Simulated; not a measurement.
The calculation used DFT PBE, scalar-relativistic, plane waves, PAW. Settings: cutoff 420 eV, Γ-centred meshes spaced at most about 0.3 Å⁻¹, and about 0.25 Å⁻¹ or finer for metals (2π included), Gaussian smearing. No spin polarisation.

Temperature and zero-point effects are left out.

Compare these two cells of Si5Sn, each relaxed at this level.

A.

```cif
data_structure
_symmetry_space_group_name_H-M 'Pmmm'
_symmetry_Int_Tables_number 47
_cell_length_a 3.3067
_cell_length_b 3.3648
_cell_length_c 9.1985
_cell_angle_alpha 90.000
_cell_angle_beta 90.000
_cell_angle_gamma 90.000
_cell_volume 102.35
loop_
_atom_site_label
_atom_site_type_symbol
_atom_site_symmetry_multiplicity
_atom_site_Wyckoff_symbol
_atom_site_fract_x
_atom_site_fract_y
_atom_site_fract_z
_atom_site_occupancy
Si1 Si 2 q 0.00000 0.00000 0.77069 1
Si2 Si 2 t 0.50000 0.50000 0.64576 1
Si3 Si 1 c 0.00000 0.00000 0.50000 1
Sn1 Sn 1 f 0.50000 0.50000 0.00000 1
```

B.

```cif
data_structure
_symmetry_space_group_name_H-M 'P6/mmm'
_symmetry_Int_Tables_number 191
_cell_length_a 5.3827
_cell_length_b 5.3827
_cell_length_c 4.1644
_cell_angle_alpha 90.000
_cell_angle_beta 90.000
_cell_angle_gamma 120.000
_cell_volume 104.49
loop_
_atom_site_label
_atom_site_type_symbol
_atom_site_symmetry_multiplicity
_atom_site_Wyckoff_symbol
_atom_site_fract_x
_atom_site_fract_y
_atom_site_fract_z
_atom_site_occupancy
Si1 Si 3 g 0.50000 0.50000 0.50000 1
Si2 Si 2 c 0.66667 0.33333 0.00000 1
Sn1 Sn 1 a 0.00000 0.00000 0.00000 1
```

Question: Which is lower in energy, and by how much?

Answer: A is lower, by 70 meV/atom. A has space group Pmmm (No. 47), 17.1 Å³/atom and no gap on its mesh; B has the CaCu5 type, space group P6/mmm (No. 191), 17.4 Å³/atom and no gap. Counting Si atoms around Sn (those within 1.25 times the shortest such distance or 1.15 times the sum of covalent radii; a plus sign parts nearer from farther groups; the shortest distance is added where it is long for a bond), A has Sn 10 from 3.2 Å and B has Sn 6+12 from 3.1 Å. Even the lower one lies +0.45 eV/atom against the reference forms of the elements (uncorrected), so neither is stable at this level. Both come from invented guesses. The lowest form computed isn't among them: it has space group P-3m1 (No. 164), 18.4 Å³/atom and lies 120 meV/atom below the best shown.

Cells relaxed within their symmetry can be saddle points. Some candidate types were left out of the draw beforehand, so a known form may be missing.
